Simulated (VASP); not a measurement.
# CNH, atomisation energy: which settings are enough?

CNH, molecule in box, 3 atoms in the cell. PBE0; PAW potentials C, N, H (PBE set). VASP 6.6.1.

Wanted: atomisation energy within 0.03 eV.

Starting geometry: molecule relaxed first with PBE.

The series start from Cutoff ENCUT (eV): 525; box of the atom (Å): 12; SIGMA of the atom: 0.002; ALGO of the atom: All; vacuum between images (Å): 10; PREC: Accurate; LASPH: .TRUE.; LREAL: .FALSE.. Each series keeps the choices made before it, and each single choice may use up half of a tolerance. Times cover all steps of a run.

## Cutoff ENCUT (eV)

| Cutoff ENCUT (eV) | Atomisation energy (eV) |
|---|---|
| 320 | no result |
| 400 | no result |
| 460 | 13.407 |
| 525 | 13.407 |
| 600 | 13.412 |
| 725 | 13.419 |
| 925 (reference) | 13.421 |

Chosen: 460, the loosest value from which every tighter one stays within half of the tolerance.

## Box of the atom (Å)

| Box of the atom (Å) | Atomisation energy (eV) | Time (s) |
|---|---|---|
| 6 | 13.381 | 113 |
| 8 | 13.402 | 124 |
| 10 | 13.405 | 160 |
| 12 | 13.407 | 217 |
| 15 (reference) | 13.403 | 394 |

Chosen: 8.

## SIGMA of the atom

| SIGMA of the atom | Atomisation energy (eV) | Time (s) |
|---|---|---|
| 0.2 | 13.402 | 148 |
| 0.1 | 13.402 | 160 |
| 0.05 | 13.402 | 144 |
| 0.01 | 13.402 | 140 |
| 0.002 (reference) | 13.402 | 124 |

Chosen: 0.2.

## ALGO of the atom

| ALGO of the atom | Atomisation energy (eV) |
|---|---|
| All | 13.402 |
| Normal | 13.402 |
| Normal, gentle mixing | 13.402 |
| Damped | 13.798 |

Chosen: All.

## Vacuum between images (Å)

| Vacuum between images (Å) | Atomisation energy (eV) |
|---|---|
| 4 | no result |
| 6 | 13.425 |
| 8 | 13.408 |
| 10 | 13.402 |
| 13 (reference) | 13.400 |

Chosen: 8.

## All choices together

| Input | Atomisation energy (eV) |
|---|---|
| program defaults with spin kept, smaller boxes (naive) | no result |
| chosen settings | 13.408 |
| reference settings throughout | 13.418 |

The tolerance is met.

## The input

INCAR.step1:
```
SYSTEM = HCN
PREC = Accurate
ENCUT = 460
EDIFF = 1E-6
ISMEAR = 0
SIGMA = 0.2
LREAL = .False.
LASPH = .True.
ALGO = All
NELM = 300
LWAVE = .False.
LCHARG = .False.
GGA = PE
LHFCALC = .True.
AEXX = 0.25
ISYM = 0
ISPIN = 2
MAGMOM = 2
ISEARCH = 1
LMAXMIX = 4
NBANDS = 8
PRECFOCK = Fast
HFRCUT = -1
```

INCAR.step2, as INCAR.step1 but for:
```
- MAGMOM = 2
+ MAGMOM = 3
```

INCAR.step3, as INCAR.step2 but for:
```
- MAGMOM = 3
- NBANDS = 8
+ MAGMOM = 1
+ NBANDS = 6
```

INCAR.step4, as INCAR.step3 but for:
```
- SIGMA = 0.2
- NELM = 300
- ISPIN = 2
- MAGMOM = 1
- LMAXMIX = 4
- NBANDS = 6
+ SIGMA = 0.01
+ NELM = 120
+ IBRION = 2
+ NSW = 40
+ EDIFFG = -0.01
```

KPOINTS:
```
Automatic mesh
0
Gamma
  1 1 1
  0 0 0
```

POSCAR.step1:
```
C
1.0
    8.0000000000      0.0000000000      0.0000000000
    0.0000000000      8.4000000000      0.0000000000
    0.0000000000      0.0000000000      8.8000000000
C
1
Direct
    0.5000000000      0.5000000000      0.5000000000
```

POSCAR.step2:
```
N
1.0
    8.0000000000      0.0000000000      0.0000000000
    0.0000000000      8.4000000000      0.0000000000
    0.0000000000      0.0000000000      8.8000000000
N
1
Direct
    0.5000000000      0.5000000000      0.5000000000
```

POSCAR.step3:
```
H
1.0
    8.0000000000      0.0000000000      0.0000000000
    0.0000000000      8.4000000000      0.0000000000
    0.0000000000      0.0000000000      8.8000000000
H
1
Direct
    0.5000000000      0.5000000000      0.5000000000
```

POSCAR.step4:
```
HCN
1.0
   10.1200000000      0.0000000000      0.0000000000
    0.0000000000     10.1200000000      0.0000000000
    0.0000000000      0.0000000000     10.1200000000
C N H
1 1 1
Direct
    0.4990663369      0.4959691390      0.4990592660
    0.5248601548      0.6046214622      0.5251743350
    0.4751398452      0.3953785378      0.4748256650
```

Commands (each step's output is kept before the next begins):
```
cat potpaw_PBE.64/C/POTCAR > POTCAR
cp INCAR.step1 INCAR
cp POSCAR.step1 POSCAR
mpirun -np 4 vasp_gam > vasp.out
cat potpaw_PBE.64/N/POTCAR > POTCAR
rm WAVECAR CHG
cp INCAR.step2 INCAR
cp POSCAR.step2 POSCAR
mpirun -np 4 vasp_gam > vasp.out
cat potpaw_PBE.64/H/POTCAR > POTCAR
rm WAVECAR CHG
cp INCAR.step3 INCAR
cp POSCAR.step3 POSCAR
mpirun -np 4 vasp_gam > vasp.out
cat potpaw_PBE.64/C/POTCAR potpaw_PBE.64/N/POTCAR potpaw_PBE.64/H/POTCAR > POTCAR
rm WAVECAR CHG
cp INCAR.step4 INCAR
cp POSCAR.step4 POSCAR
mpirun -np 4 vasp_gam > vasp.out
```

The chosen input took VASP 6.6.1 261 s on 4 cores (Intel Xeon 6975P-C (Granite Rapids)), a shared host.

## An input that fails: free atom without spin

It runs to its end, but against the unchanged starting input it is off by 8.488 eV in the atomisation energy.

Changes against the starting input:
```
(step 1)
- ISPIN = 2
- MAGMOM = 2
(step 2)
- ISPIN = 2
- MAGMOM = 3
(step 3)
- ISPIN = 2
- MAGMOM = 1
```
